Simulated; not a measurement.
# armchair GaN nanoribbon (N = 7, H edges): bands by functional and under strain, part 3 of 4

Aim: is the armchair GaN nanoribbon (N = 7, H edges) a metal or a semiconductor?

DFT PBE, plane waves, PAW; relaxation of a wire's period (the session's first sound run).

So far, band gap (eV): step 3 (the wire at its relaxed period, PBE) 2.62; step 4 (another level of theory, level LDA, cutoff 420 eV, LDA PBE) 2.65; step 5 (another level of theory, level PBEsol, cutoff 420 eV, PBEsol PBE) 2.67; step 6 (levels at the same atoms, level r2SCAN, cutoff 500 eV, r2SCAN PBE) 3.08.

## Step 8: Two-component spinors

This step: DFT PBE, plane waves, fully relativistic PAW; bands of a perfect wire with spin-orbit coupling.

Spin-orbit coupling mixes the spins and splits bands that cross or touch without it, so it can open or close channels. Fully relativistic datasets take the place of the scalar ones. Against the first PBE run of this kind, the mesh along the wire has 9 points against 15.

File input.yaml:

```yaml
crystal:
  lattice:
    - [19.263, 0.0, 0.0]
    - [0.0, 7.0, 0.0]
    - [0.0, 0.0, 5.5709791535]
  atoms:
    - { symbol: Ga, position: [0.248682936, 0.5, 0.996882281] }
    - { symbol: Ga, position: [0.416565641, 0.5, 0.004163633] }
    - { symbol: Ga, position: [0.583434359, 0.5, 0.004163633] }
    - { symbol: Ga, position: [0.751317064, 0.5, 0.996882281] }
    - { symbol: "N", position: [0.25358717, 0.5, 0.325444854] }
    - { symbol: "N", position: [0.416835904, 0.5, 0.337027532] }
    - { symbol: "N", position: [0.583164096, 0.5, 0.337027532] }
    - { symbol: "N", position: [0.74641283, 0.5, 0.325444854] }
    - { symbol: H, position: [0.207970609, 0.5, 0.417846545] }
    - { symbol: H, position: [0.792029391, 0.5, 0.417846545] }
    - { symbol: Ga, position: [0.333889527, 0.5, 0.504932223] }
    - { symbol: Ga, position: [0.5, 0.5, 0.504000807] }
    - { symbol: Ga, position: [0.666110473, 0.5, 0.504932223] }
    - { symbol: "N", position: [0.332992094, 0.5, 0.837454857] }
    - { symbol: "N", position: [0.5, 0.5, 0.837256828] }
    - { symbol: "N", position: [0.667007906, 0.5, 0.837454857] }
    - { symbol: H, position: [0.178322525, 0.5, 0.859673311] }
    - { symbol: H, position: [0.821677475, 0.5, 0.859673311] }
kpoints:
  mp_grid: { grid: [1, 1, 9] }
  band_path: { path: ["Γ", Z], npoints: 50 }
scf:
  occupations: { method: fermi_dirac, width: 0.05 }
hamiltonian:
  xc: pbe
  pseudopotentials: { kind: paw_fr }
magnetization:
  noncollinear: true
  spin_orbit: true
```

Command:

```bash
dft run input.yaml --threads 8 --pin off --max-ram 16384MiB --backend cpu --events-out ev --progress --plain --runs-dir out
```

Numbers of over 12 decimals in the logs are rounded to 6 here.

The log of the run:

```text
[...]
non-collinear run that drives no moment, with spin-orbit: no starting moment large enough to seed its density (crystal.atoms[].spin), no starting occupations that ask for one, no magnetisation constraint and no magnetic field, so the semilocal B_xc is pinned to zero
Crystal: 18 atoms, lattice volume = 751.196 Å³
Basis set: ecut = 420 eV, 14681 PW (Γ)
Bands: 166, of which v1, the nominal top of the filled ones, is band 130 counted from 1 (129 counted from 0)
Symmetry: 4 space group operations + 4 with time reversal
[...]
k-points: 5 of 9 (time reversal used)
Projection manifold: j_resolved (fully-relativistic pseudo-atomic orbitals)
[...]
SCF iter   1: F=—  HF=-29255.634487 eV  |F-HF|=—  |Δ(HF+E_count)|=         —  Δρ=8.73e-2  dr2=7.52e1  dr2_m=0.00e0 (ungated)  ethr=3.10e-3  |M|=0.00e0 ∫|m|=0.00e0 μB  |m|>n=0.0e0 m-floor=0.0e0 τ_xc=0.0e0  β_m=0.30  ⟨swp⟩=6.2  Hψ=4169  notcnv=0  defer=43
[...]
spin=Noncollinear: Resta preconditioning applied to the charge; magnetization (m_x, m_y, m_z) channels mix plain (no charge-response kernel on spin).
SCF iter   2: F=—  HF=-29236.461885 eV  |F-HF|=—  |Δ(HF+E_count)|=    1.92e1  Δρ=2.98e-2  dr2=8.17e0  dr2_m=0.00e0 (ungated)  ethr=3.10e-3  |M|=0.00e0 ∫|m|=0.00e0 μB  |m|>n=0.0e0 m-floor=0.0e0 τ_xc=0.0e0  β_m=0.36  ⟨swp⟩=3.2  Hψ=1759  notcnv=0  defer=158
[...]
SCF iter  11: F=-29234.294839 eV  HF=-29234.294839 eV  |F-HF|=4.11e-8  |Δ(HF+E_count)|=   3.34e-7  Δρ=3.56e-6  dr2=8.08e-8  dr2_m=0.00e0 (ungated)  ethr=7.69e-11  |M|=0.00e0 ∫|m|=0.00e0 μB  |m|>n=0.0e0 m-floor=0.0e0 τ_xc=0.0e0  ⟨swp⟩=16.8  Hψ=5155  notcnv=0
SCF 1 converged in 11 iterations: F = -29234.294839 eV  dr2 = 8.08e-8
[...]
SCF converged after 11 iterations
Magnetization: |M| = 0.0000 μB,  M = (+0.0000, +0.0000, +0.0000) μB
Absolute magnetization: 0.0000 μB (∫|m|)
  site 0: m = (+0.0000, +0.0000, +0.0000) μB, |m| = 0.0000 μB  (R = 0.64 Å)
  site 1: m = (+0.0000, +0.0000, +0.0000) μB, |m| = 0.0000 μB  (R = 0.76 Å)
  site 2: m = (+0.0000, +0.0000, +0.0000) μB, |m| = 0.0000 μB  (R = 0.76 Å)
  site 3: m = (+0.0000, +0.0000, +0.0000) μB, |m| = 0.0000 μB  (R = 0.64 Å)
  site 4: m = (+0.0000, +0.0000, +0.0000) μB, |m| = 0.0000 μB  (R = 0.42 Å)
  site 5: m = (+0.0000, +0.0000, +0.0000) μB, |m| = 0.0000 μB  (R = 0.76 Å)
  site 6: m = (+0.0000, +0.0000, +0.0000) μB, |m| = 0.0000 μB  (R = 0.76 Å)
  site 7: m = (+0.0000, +0.0000, +0.0000) μB, |m| = 0.0000 μB  (R = 0.42 Å)
  site 8: m = (+0.0000, +0.0000, +0.0000) μB, |m| = 0.0000 μB  (R = 0.42 Å)
  site 9: m = (+0.0000, +0.0000, +0.0000) μB, |m| = 0.0000 μB  (R = 0.42 Å)
  site 10: m = (+0.0000, +0.0000, +0.0000) μB, |m| = 0.0000 μB  (R = 0.76 Å)
  site 11: m = (+0.0000, +0.0000, +0.0000) μB, |m| = 0.0000 μB  (R = 0.76 Å)
  site 12: m = (+0.0000, +0.0000, +0.0000) μB, |m| = 0.0000 μB  (R = 0.76 Å)
  site 13: m = (+0.0000, +0.0000, +0.0000) μB, |m| = 0.0000 μB  (R = 0.76 Å)
  site 14: m = (+0.0000, +0.0000, +0.0000) μB, |m| = 0.0000 μB  (R = 0.77 Å)
  site 15: m = (+0.0000, +0.0000, +0.0000) μB, |m| = 0.0000 μB  (R = 0.76 Å)
  site 16: m = (+0.0000, +0.0000, +0.0000) μB, |m| = 0.0000 μB  (R = 0.64 Å)
  site 17: m = (+0.0000, +0.0000, +0.0000) μB, |m| = 0.0000 μB  (R = 0.64 Å)
Free energy (F): -29234.294839 eV
[...]
Internal energy: -29234.294839 eV  (E = F + TS)
E sigma→0 (E₀):  -29234.294839 eV
Fermi energy:    -0.805298 eV
[...]
--- Band table (eV; the first three rows and the last of 5) ---
  k-point 0: bands = [... 126 lower, -2.1764, -2.1764, -2.1393, -2.1393, 0.4835, 0.4835, 1.5287, 1.5287, ... 32 higher]
  k-point 1: bands = [... 126 lower, -2.2490, -2.2490, -2.1740, -2.1740, 0.6089, 0.6089, 1.5564, 1.5564, ... 32 higher]
  k-point 2: bands = [... 126 lower, -2.4383, -2.4383, -2.2741, -2.2741, 0.9309, 0.9309, 1.6652, 1.6652, ... 32 higher]
  k-point 4: bands = [... 126 lower, -2.6106, -2.6106, -2.4641, -2.4641, 1.8210, 1.8210, 2.2198, 2.2198, ... 32 higher]
```

The job ended after 6.4 min (8 threads of Arm Neoverse V2, shared host; peak memory 13 GiB).

Numbers from this step:

```yaml
band_gap: 2.623 eV
```

Electronic bands along the path, in eV, zero at the Fermi level; v1 is the highest filled band, c1 the lowest empty one:

| point | v4 | v3 | v2 | v1 | c1 | c2 | c3 | c4 |
| --- | --- | --- | --- | --- | --- | --- | --- | --- |
| Γ | -1.37 | -1.37 | -1.33 | -1.33 | 1.29 | 1.29 | 2.33 | 2.33 |
| halfway | -1.67 | -1.67 | -1.50 | -1.50 | 1.84 | 1.84 | 2.52 | 2.52 |
| Z | -1.87 | -1.87 | -1.66 | -1.66 | 2.83 | 2.83 | 2.88 | 2.88 |

The gap is 2.62 eV, against 2.62 eV under PBE at the relaxed period, with no moment.

## Step 9: Strain along the wire, period over the relaxed period 1.03, k-mesh 1×1×11

This step: DFT PBE, plane waves, PAW; relaxation at a fixed period.

The period is set to 1.03 times the relaxed one and the atoms relax within it: strain changes bond lengths and angles, which shifts the bands against each other. Against the first PBE run of this kind, the mesh along the wire has 11 points against 15.

The cell differs from the one that the last finished run ended in (c 5.571 → 5.738 Å).

Edit input.yaml of step 8 so:

```diff
@@ -4,3 +4,3 @@
     - [0.0, 7.0, 0.0]
-    - [0.0, 0.0, 5.5709791535]
+    - [0.0, 0.0, 5.7381085281]
   atoms:
@@ -25,3 +25,3 @@
 kpoints:
-  mp_grid: { grid: [1, 1, 9] }
+  mp_grid: { grid: [1, 1, 11] }
   band_path: { path: ["Γ", Z], npoints: 50 }
@@ -31,5 +31,6 @@
   xc: pbe
-  pseudopotentials: { kind: paw_fr }
-magnetization:
-  noncollinear: true
-  spin_orbit: true
+relax:
+  max_steps: 40
+  f_tol: 0.02
+output:
+  stress: true
```

The log of the run:

```text
Warning: output.stress: scf.convergence.dr2_threshold = 1e-7 eV (the SCF's general default) is looser than the 1.8e-9 eV advised for a printed stress (1e-10 eV for each atom of the cell: 18). What an SCF threshold leaves in a stress goes as its square root, and in the free energy as the threshold itself, and one threshold admits the most on a small cell: [figures from the program's tests cut] Every solve of this run  [...]
[...]
Crystal: 18 atoms, lattice volume = 773.732 Å³
Basis set: ecut = 420 eV, 15133 PW (Γ), exchange–correlation on 270×96×80 points (8 copies of the dense FFT grid, shifted against one another)
Bands: 83, of which v1, the nominal top of the filled ones, is band 65 counted from 1 (64 counted from 0)
Symmetry: 4 space group operations
[...]
k-points: 6 of 11 (time reversal used)
[...]
SCF iter   1: F=—  HF=-29233.449651 eV  |F-HF|=—  |Δ(HF+E_count)|=         —  Δρ=2.07e-3  dr2=2.82e-2  ethr=1.77e-3  ⟨swp⟩=6.3  Hψ=2152  notcnv=0  defer=5
[...]
SCF iter   6: F=-29233.467003 eV  HF=-29233.466996 eV  |F-HF|=7.29e-6  |Δ(HF+E_count)|=   1.03e-6  Δρ=2.26e-5  dr2=2.85e-6  ethr=7.69e-9  ⟨swp⟩=5.0  Hψ=1724  notcnv=0
SCF 1 converged in 6 iterations: F = -29233.467003 eV  dr2 = 2.85e-6
[...]
relax step   1: F+E_penalty+E_count = -29233.46700320 eV  Δ(F+E_penalty+E_count) = +0.000e0 eV  max|allowed force component| = 6.028e-1 eV/Å  Δτ_max = 0.0000 Å  (6 SCF iters, dr2 threshold 1.00e-5 eV, accepted)
[...]
SCF iter   6: F=-29233.546544 eV  HF=-29233.546546 eV  |F-HF|=2.22e-6  |Δ(HF+E_count)|=   3.57e-6  Δρ=2.51e-5  dr2=4.89e-6  ethr=1.75e-8  ⟨swp⟩=5.0  Hψ=1681  notcnv=0
SCF 2 converged in 6 iterations: F = -29233.546544 eV  dr2 = 4.89e-6
[...]
relax step   2: F+E_penalty+E_count = -29233.54654410 eV  Δ(F+E_penalty+E_count) = -7.954e-2 eV  max|allowed force component| = 3.068e-1 eV/Å  Δτ_max = 0.0605 Å  (6 SCF iters, dr2 threshold 2.27e-5 eV, accepted)
SCF iter   1: F=—  HF=-29233.581681 eV  |F-HF|=—  |Δ(HF+E_count)|=         —  Δρ=2.77e-3  dr2=3.67e-2  ethr=3.04e-4  ⟨swp⟩=4.0  Hψ=1227  notcnv=0  defer=70
[...]
SCF iter   6: F=-29233.572101 eV  HF=-29233.572102 eV  |F-HF|=5.64e-7  |Δ(HF+E_count)|=   4.21e-6  Δρ=1.41e-5  dr2=1.61e-6  ethr=4.53e-9  ⟨swp⟩=3.0  Hψ=2064  notcnv=0
SCF 3 converged in 6 iterations: F = -29233.572101 eV  dr2 = 1.61e-6
relax step   3: F+E_penalty+E_count = -29233.57210103 eV  Δ(F+E_penalty+E_count) = -2.556e-2 eV  max|allowed force component| = 4.561e-2 eV/Å  Δτ_max = 0.0429 Å  (6 SCF iters, dr2 threshold 5.88e-6 eV, accepted)
SCF iter   1: F=—  HF=-29233.572626 eV  |F-HF|=—  |Δ(HF+E_count)|=         —  Δρ=2.59e-4  dr2=3.50e-4  ethr=2.26e-6  ⟨swp⟩=2.2  Hψ=1073  notcnv=0  defer=66
[...]
SCF iter   6: F=-29233.572456 eV  HF=-29233.572456 eV  |F-HF|=1.03e-8  |Δ(HF+E_count)|=   8.61e-9  Δρ=2.17e-6  dr2=3.41e-8  ethr=7.69e-11  ⟨swp⟩=5.0  Hψ=1762  notcnv=0
SCF 4 converged in 6 iterations: F = -29233.572456 eV  dr2 = 3.41e-8
relax step   4: F+E_penalty+E_count = -29233.57245570 eV  Δ(F+E_penalty+E_count) = -3.547e-4 eV  max|allowed force component| = 1.304e-2 eV/Å  Δτ_max = 0.0035 Å  (6 SCF iters, accepted)
[...]
the band table was solved once a step of the walk had ended and its energy, with any forces and stress, was formed, with the checks that follow a solve (2709 applications of the Hamiltonian). They found nothing against the state; the energy, forces and stress were not computed again (output.eigenvalues in the input reference)
[...]
SCF converged after 6 iterations
Free energy (F): -29233.572456 eV
[...]
Internal energy: -29233.572456 eV  (E = F + TS)
E sigma→0 (E₀):  -29233.572456 eV
Fermi energy:    -0.978451 eV
[...]
--- Forces (eV/Å), atoms counted from 1 ---
  atom   1  Ga    -0.00691835     0.00000000     0.00350835
  atom   2  Ga    -0.00153659     0.00000000     0.00349824
  atom   3  Ga     0.00153659     0.00000000     0.00349824
  atom   4  Ga     0.00691835     0.00000000     0.00350835
  atom   5  N      0.01304362     0.00000000     0.00097162
  atom   6  N     -0.00101553     0.00000000    -0.00393791
  atom   7  N      0.00101553     0.00000000    -0.00393791
  atom   8  N     -0.01304362     0.00000000     0.00097162
  atom   9  H     -0.01148851     0.00000000    -0.00335812
  atom  10  H      0.01148851     0.00000000    -0.00335812
  atom  11  Ga    -0.00474070     0.00000000    -0.00292969
  atom  12  Ga     0.00000000     0.00000000     0.00635805
  atom  13  Ga     0.00474070     0.00000000    -0.00292969
  atom  14  N      0.00172714     0.00000000     0.00421535
  atom  15  N      0.00000000     0.00000000    -0.00682598
  atom  16  N     -0.00172714     0.00000000     0.00421535
  atom  17  H     -0.00166141     0.00000000    -0.00174694
  atom  18  H      0.00166141     0.00000000    -0.00174694
  max |Σ_I F_I| component: 2.61e-5 eV/Å
--- Stress (GPa, compression-positive) ---
        0.024356       0.000000       0.000000
        0.000000       0.214610       0.000000
        0.000000       0.000000      -2.213124
  P = ⅓ Tr σ = -0.6581 GPa (-6.581 kbar)
--- Band table (eV; the first three rows and the last of 6) ---
  k-point 0: bands = [... 61 lower, -2.5769, -2.4955, -2.3074, -2.2288, 0.2297, 1.3114, 2.2186, 2.2539, ... 14 higher]
  k-point 1: bands = [... 61 lower, -2.5739, -2.5569, -2.3542, -2.2520, 0.3236, 1.3306, 2.2328, 2.2611, ... 14 higher]
  k-point 2: bands = [... 61 lower, -2.7262, -2.5724, -2.4788, -2.3193, 0.5716, 1.4013, 2.2533, 2.2656, ... 14 higher]
  k-point 5: bands = [... 61 lower, -3.1692, -2.8766, -2.6998, -2.5183, 1.6885, 2.0632, 2.0678, 2.2047, ... 14 higher]
--- Relaxed structure (4 steps of the walk, 4 accepted, 0 SCFs on fresh bases) ---
  F+E_penalty+E_count = -29233.57245570 eV   max|allowed force component| = 1.304e-2 eV/Å
  atoms:
    - { symbol: Ga, position: [0.252501, 0.5, 1.000475] }
    - { symbol: Ga, position: [0.417660, 0.5, 0.00644142] }
    - { symbol: Ga, position: [0.582340, 0.5, 0.00644142] }
    - { symbol: Ga, position: [0.747499, 0.5, 1.000475] }
    - { symbol: N, position: [0.257458, 0.5, 0.321602] }
    - { symbol: N, position: [0.417826, 0.5, 0.334094] }
    - { symbol: N, position: [0.582174, 0.5, 0.334094] }
    - { symbol: N, position: [0.742542, 0.5, 0.321602] }
    - { symbol: H, position: [0.210795, 0.5, 0.405273] }
    - { symbol: H, position: [0.789205, 0.5, 0.405273] }
    - { symbol: Ga, position: [0.335899, 0.5, 0.507321] }
    - { symbol: Ga, position: [0.5, 0.5, 0.505876] }
    - { symbol: Ga, position: [0.664101, 0.5, 0.507321] }
    - { symbol: N, position: [0.335178, 0.5, 0.833831] }
    - { symbol: N, position: [0.5, 0.5, 0.834158] }
    - { symbol: N, position: [0.664822, 0.5, 0.833831] }
    - { symbol: H, position: [0.180775, 0.5, 0.874999] }
    - { symbol: H, position: [0.819225, 0.5, 0.874999] }
```

Elapsed: 43 s, on 8 threads; peak memory 4 GiB; 5.6 min of CPU time.

Step by step:

| step | energy less that of the first step (eV) | largest force component (eV/Å) |
| --- | --- | --- |
| 1 | 0.0000 | 0.6028 |
| 2 | -0.0795 | 0.3068 |
| 3 | -0.1051 | 0.0456 |
| 4 | -0.1055 | 0.0130 |

Forces are held to the 4 operations that the run works with; a distortion that breaks them can't arise in this run.

The atoms that moved most (Å):

| atom | dx | dy | dz | length |
| --- | --- | --- | --- | --- |
| H18 | -0.047 | 0.000 | 0.088 | 0.100 |
| H17 | 0.047 | 0.000 | 0.088 | 0.100 |
| H10 | -0.054 | 0.000 | -0.072 | 0.090 |
| H9 | 0.054 | 0.000 | -0.072 | 0.090 |
| N5 | 0.075 | 0.000 | -0.022 | 0.078 |
| N8 | -0.075 | 0.000 | -0.022 | 0.078 |
| Ga4 | -0.074 | 0.000 | 0.021 | 0.076 |
| Ga1 | 0.074 | 0.000 | 0.021 | 0.076 |

The relaxed structure:

```xyz
18
Lattice="19.2630 0.0000 0.0000 0.0000 7.0000 0.0000 0.0000 0.0000 5.7381" Properties=species:S:1:pos:R:3
Ga    4.8639    3.5000    5.7408
Ga    8.0454    3.5000    0.0370
Ga   11.2176    3.5000    0.0370
Ga   14.3991    3.5000    5.7408
N     4.9594    3.5000    1.8454
N     8.0486    3.5000    1.9171
N    11.2144    3.5000    1.9171
N    14.3036    3.5000    1.8454
H     4.0605    3.5000    2.3255
H    15.2025    3.5000    2.3255
Ga    6.4704    3.5000    2.9111
Ga    9.6315    3.5000    2.9028
Ga   12.7926    3.5000    2.9111
N     6.4565    3.5000    4.7846
N     9.6315    3.5000    4.7865
N    12.8065    3.5000    4.7846
H     3.4823    3.5000    5.0208
H    15.7807    3.5000    5.0208
```

This step gave:

| Property | Result |
| --- | --- |
| band gap | 2.459 eV |

The electronic bands at the labelled points (eV, zero at the Fermi level):

| point | band 62 | band 63 | band 64 | band 65 | band 66 | band 67 | band 68 | band 69 |
| --- | --- | --- | --- | --- | --- | --- | --- | --- |
| Γ | -1.60 | -1.52 | -1.33 | -1.25 | 1.21 | 2.29 | 3.20 | 3.23 |
| halfway | -1.92 | -1.67 | -1.56 | -1.42 | 1.80 | 2.48 | 3.19 | 3.24 |
| Z | -2.28 | -1.85 | -1.77 | -1.54 | 2.83 | 2.90 | 3.11 | 3.18 |

The gap is 2.46 eV, against 2.62 eV under PBE at the relaxed period.

## Step 10: Strain along the wire, period over the relaxed period 0.94, k-mesh 1×1×12

The period is set to 0.94 times the relaxed one and the atoms relax within it: strain changes bond lengths and angles, which shifts the bands against each other. Against the first PBE run of this kind, the mesh along the wire has 12 points against 15.

The cell differs from the one that the last finished run ended in (c 5.738 → 5.237 Å).

Edit input.yaml of step 9 so:

```diff
@@ -4,3 +4,3 @@
     - [0.0, 7.0, 0.0]
-    - [0.0, 0.0, 5.7381085281]
+    - [0.0, 0.0, 5.2367204043]
   atoms:
@@ -25,3 +25,3 @@
 kpoints:
-  mp_grid: { grid: [1, 1, 11] }
+  mp_grid: { grid: [1, 1, 12] }
   band_path: { path: ["Γ", Z], npoints: 50 }
```

The log of the run:

```text
[...]
Crystal: 18 atoms, lattice volume = 706.125 Å³
Basis set: ecut = 420 eV, 13835 PW (Γ), exchange–correlation on 270×96×72 points (8 copies of the dense FFT grid, shifted against one another)
Bands: 83, of which v1, the nominal top of the filled ones, is band 65 counted from 1 (64 counted from 0)
Symmetry: 4 space group operations
[...]
- { symbol: Ga, position: [0.329109, 0.500000, 0.497265] }
    - { symbol: Ga, position: [0.5, 0.500000, 0.496724] }
    - { symbol: Ga, position: [0.670891, 0.500000, 0.497265] }
    - { symbol: N, position: [0.327558, 0.500000, 0.845620] }
    - { symbol: N, position: [0.5, 0.500000, 0.844521] }
    - { symbol: N, position: [0.672442, 0.500000, 0.845620] }
    - { symbol: H, position: [0.171721, 0.500000, 0.833023] }
    - { symbol: H, position: [0.828279, 0.500000, 0.833023] }
[key lines of the parts left out:]
SCF converged after 3 iterations
Free energy (F): -29233.105105 eV
Fermi energy:    -0.487540 eV
P = ⅓ Tr σ = 1.5440 GPa (15.440 kbar)
```

The job ended after 48 s (8 threads; peak memory 3.6 GiB; 6.3 min of CPU time).

Relaxation path:

| step | energy less that of the first step (eV) | largest force component (eV/Å) |
| --- | --- | --- |
| 1 | 0.0000 | 2.2105 |
| 2 | -0.4954 | 1.0744 |
| 3 | -0.7118 | 0.2237 |
| 4 | -0.7144 | 0.1969 |
| 5 | -0.7182 | 0.0191 |
| 6 | -0.7182 | 0.0188 |

Forces are held to the 4 operations that the run works with; a distortion that breaks them can't arise in this run.

The atoms that moved most (Å):

| atom | dx | dy | dz | length |
| --- | --- | --- | --- | --- |
| H17 | -0.127 | 0.000 | -0.140 | 0.189 |
| H18 | 0.127 | 0.000 | -0.140 | 0.189 |
| H10 | 0.117 | 0.000 | 0.144 | 0.186 |
| H9 | -0.117 | 0.000 | 0.144 | 0.186 |
| N8 | 0.164 | 0.000 | 0.044 | 0.170 |
| N5 | -0.164 | 0.000 | 0.044 | 0.170 |
| Ga1 | -0.164 | 0.000 | -0.044 | 0.169 |
| Ga4 | 0.164 | 0.000 | -0.044 | 0.169 |

Final coordinates:

```cif
data_structure
_symmetry_space_group_name_H-M 'P 1'
_symmetry_Int_Tables_number 1
_cell_length_a 19.2630
_cell_length_b 7.0000
_cell_length_c 5.2367
_cell_angle_alpha 90.000
_cell_angle_beta 90.000
_cell_angle_gamma 90.000
_cell_volume 706.12
loop_
_atom_site_label
_atom_site_type_symbol
_atom_site_fract_x
_atom_site_fract_y
_atom_site_fract_z
_atom_site_occupancy
Ga1 Ga 0.24019 0.50000 0.98851 1
Ga2 Ga 0.41389 0.50000 0.99606 1
Ga3 Ga 0.58611 0.50000 0.99606 1
Ga4 Ga 0.75981 0.50000 0.98851 1
N5 N 0.24506 0.50000 0.33379 1
N6 N 0.41445 0.50000 0.34381 1
N7 N 0.58555 0.50000 0.34381 1
N8 N 0.75494 0.50000 0.33379 1
H9 H 0.20188 0.50000 0.44535 1
H10 H 0.79812 0.50000 0.44535 1
Ga11 Ga 0.32911 0.50000 0.49727 1
Ga12 Ga 0.50000 0.50000 0.49672 1
Ga13 Ga 0.67089 0.50000 0.49727 1
N14 N 0.32756 0.50000 0.84562 1
N15 N 0.50000 0.50000 0.84452 1
N16 N 0.67244 0.50000 0.84562 1
H17 H 0.17172 0.50000 0.83302 1
H18 H 0.82828 0.50000 0.83302 1
```

This step gave:

```
band gap : 2.733 eV
```

The electronic bands at the labelled points (eV, zero at the Fermi level):

| point | band 62 | band 63 | band 64 | band 65 | band 66 | band 67 | band 68 | band 69 |
| --- | --- | --- | --- | --- | --- | --- | --- | --- |
| Γ | -1.52 | -1.51 | -1.44 | -1.38 | 1.35 | 2.35 | 3.00 | 3.14 |
| halfway | -1.98 | -1.88 | -1.74 | -1.60 | 1.85 | 2.54 | 3.03 | 3.03 |
| Z | -2.49 | -2.09 | -2.00 | -1.81 | 2.77 | 2.85 | 2.85 | 2.99 |

The gap is 2.73 eV, against 2.62 eV under PBE at the relaxed period.

(Continued in part 4 of 4.)

[Logs are printed without paths, hosts, clocks, repeated set-up lines and the standing remarks that a program may print on its own settings, such as how far it seeks lower states.]

[Hosts, paths, dates, database ids (printed as entryN), source tags and the programs' standing remarks are cut or masked in the printed files.]
